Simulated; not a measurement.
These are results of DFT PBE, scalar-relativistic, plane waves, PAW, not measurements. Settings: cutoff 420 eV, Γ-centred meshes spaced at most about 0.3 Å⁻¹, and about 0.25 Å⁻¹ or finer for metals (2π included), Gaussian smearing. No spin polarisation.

Temperature and zero-point effects are left out.

Question: Which of these relaxed structures of Ga₃AsN₂ is the lowest in energy?
A. Space group P3m1 (No. 156), trigonal, a = 3.468 Å, c = 8.795 Å. Ga on its first site is surrounded by 1 N at 1.96 Å and 3 As at 2.34 Å; around Ga on its second site lie 3 N at 2.08 Å and 1 As at 2.50 Å; As has 3 Ga at 2.34 Å and 1 Ga at 2.50 Å; around N on its first site lie 4 Ga at 1.98–2.08 Å; 2 more sites not described.
B. Space group P-3m1 (No. 164), trigonal, a = 3.184 Å, c = 8.857 Å. Ga on a site of symmetry 3m has 3 N at 2.17 Å and 3 As at 2.72 Å; Ga on a site of symmetry -3m is surrounded by 6 N at 2.24 Å; As is surrounded by 6 Ga at 2.72 Å; around N lie 6 Ga at 2.17–2.24 Å.
C. Space group I-4m2 (No. 119), tetragonal, a = 3.507 Å, c = 14.748 Å. Ga on a site of symmetry -4m2 is surrounded by 4 N at 2.03 Å; Ga on a site of symmetry 2mm has 2 N at 2.05 Å and 2 As at 2.38 Å; around As lie 4 Ga at 2.38 Å; around N lie 4 Ga at 2.03–2.05 Å.

Answer: C. The next of these, A, lies 42 meV/atom higher. Counting As or N atoms around Ga (for each partner element, those within 1.25 times its shortest distance or 1.15 times the sum of covalent radii, where it is the nearest in units of that sum or under 1.3): C has Ga 4; A has Ga 4; B has Ga 6. All come from invented guesses. Shaken at random and relaxed again, B came back.

Cells without such a test can be saddle points. Some structure types and database cells were kept out of the candidates from the start, so a known form may be missing.
